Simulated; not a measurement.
Input

```yaml
crystal:
  lattice:
    - [0.0, 2.7475464992, 2.7475464992]
    - [2.7475464992, 0.0, 2.7475464992]
    - [2.7475464992, 2.7475464992, 0.0]
  atoms:
    - { symbol: Si, position: [0.5, 0.5, 0.5] }
    - { symbol: Si, position: [0.75, 0.75, 0.75] }
hamiltonian:
  xc: revpbe
  pseudopotentials:
    kind: paw
    paw:
      Si: "pseudopotentials/Si.paw"
basis:
  ecutwfc: 420
  fft_grid_basis: typed
kpoints:
  mp_grid: { grid: [9, 9, 9], shift: [0, 0, 0] }
magnetization:
  spin_polarized: false
scf:
  occupations: { method: fermi_dirac, width: 0.05 }
```

and its output:

```
Engine: dft, aarch64-unknown-linux-gnu
Pseudopotentials: kind: paw
Pseudopotential: Si, paw, valence charge 4, recommended cutoff 420 eV (normal) 
Functional definition: revPBE
  parameter kappa = 1.245
  parameter beta = 0.06672455060314922
  exchange = pbe_x(kappa = kappa, mu = beta*pi^2/3)
  correlation = pbe_c(beta = beta)
Crystal: 2 atoms, lattice volume = 41.483 Å³
Basis set: ecut = 420 eV, 869 PW (Γ)
Bands: 8, of which v1, the nominal top of the filled ones, is band 4 counted from 1 (3 counted from 0)
Symmetry: 48 space group operations
Space group: Fd-3m (ITA 227), of the structure as read, at distance tolerance 3.5e-5 Å
k-points: 35 of 729
Non-local potential: Si, projectors of the file, l = 0: 2, l = 1: 2, l = 2: 2
PAW form: soft (Blöchl's): semilocal exchange-correlation on the pseudo side does not see the compensation charge
PAW frozen core: Si, regenerated for the run's functional, and the local potential with it (the file was generated under x = pbe(κ = 0.804, μ = 0.2195149727645171), c = pbe(β = 0.06672455060314922))
PAW one-centre angular grid: Si, 110 points (default); XC on 64 Gauss nodes
Initial density: superposition of atomic densities (neutral atoms: chi_scale 0, normalization atom), corrected by the library's trained network
Initial wavefunctions: pseudopotential atomic-orbital guess
Functional: x = revpbe(κ = 1.245, μ = 0.2195149727645171), c = pbe(β = 0.06672455060314922)
SCF iter   1: F=—  HF=-1276.066627 eV  |F-HF|=—  |Δ(HF+E_count)|=         —  Δρ=1.39e-3  dr2=7.59e-4  ethr=1.77e-3  ⟨swp⟩=5.8  Hψ=2470  notcnv=0
SCF iter   2: F=—  HF=-1276.066825 eV  |F-HF|=—  |Δ(HF+E_count)|=   1.99e-4  Δρ=5.15e-4  dr2=6.74e-5  ethr=9.48e-6  ⟨swp⟩=2.4  Hψ=700  notcnv=0
SCF iter   3: F=—  HF=-1276.066878 eV  |F-HF|=—  |Δ(HF+E_count)|=   5.32e-5  Δρ=1.20e-4  dr2=2.31e-6  ethr=8.43e-7  ⟨swp⟩=2.3  Hψ=414  notcnv=0
SCF iter   4: F=—  HF=-1276.066887 eV  |F-HF|=—  |Δ(HF+E_count)|=   8.65e-6  Δρ=1.28e-5  dr2=1.02e-7  ethr=2.89e-8  ⟨swp⟩=2.0  Hψ=422  notcnv=0
iter 5 did not close the SCF: its close was put off for the readings that it lacked (scf_convergence_deferred on its scf_iter line)
SCF iter   5: F=-1276.066887 eV  HF=-1276.066887 eV  |F-HF|=7.91e-10  |Δ(HF+E_count)|=   1.12e-7  Δρ=1.83e-6  dr2=9.45e-10  ethr=1.27e-9  ⟨swp⟩=2.0  Hψ=421  notcnv=0
SCF iter   6: F=-1276.066887 eV  HF=-1276.066887 eV  |F-HF|=1.82e-12  |Δ(HF+E_count)|=   1.10e-9  Δρ=7.51e-8  dr2=1.79e-12  ethr=1.18e-11  ⟨swp⟩=1.0  Hψ=841  notcnv=0
SCF 1 converged in 6 iterations: F = -1276.066887 eV  dr2 = 1.79e-12
SCF converged after 6 iterations
Free energy (F): -1276.066887 eV
Harris-Foulkes:  -1276.066887 eV  (|F-HF|=1.82e-12)
Internal energy: -1276.066877 eV  (E = F + TS)
E sigma→0 (E₀):  -1276.066882 eV
Entropy (-TS):   -0.000010 eV (-0.005 meV/atom)
Fermi energy:    6.253371 eV
--- Per-component energies (eV) ---
  E_band       = 7.759251
  E_kinetic    = 79.689129
  E_local      = -56.172499  (includes V_loc(G=0)·N_el)
  E_nonlocal   = 50.707724
  E_hartree    = 15.343500
  E_xc         = -110.043087
  E_vxc        = -92.714053  (∫ρ·V_xc dr)
  E_paw        = -1029.699912  (= ΣΔE_a)
  E_vpaw       = -4.438055  (= ΣTr[D̂ρ^β])
  E_aug_tail   = 0.000013  (compensation charges beyond the density's cutoff)
  E_ewald      = -225.853814
  E_core_change = -0.037931  (= ΣΔE_core)
  E_smearing   = -0.000010  (= −TS)
  E_closure    = 0.000000  (closes the sum)
  Σ components = -1276.066887   (vs F -1276.066887, Δ=0.00e0)
```

Run time: a run of the calculation behind this (2 atoms in its input) needed 0.57 s of wall time on 4 threads (processor not recorded). The program was a development build.
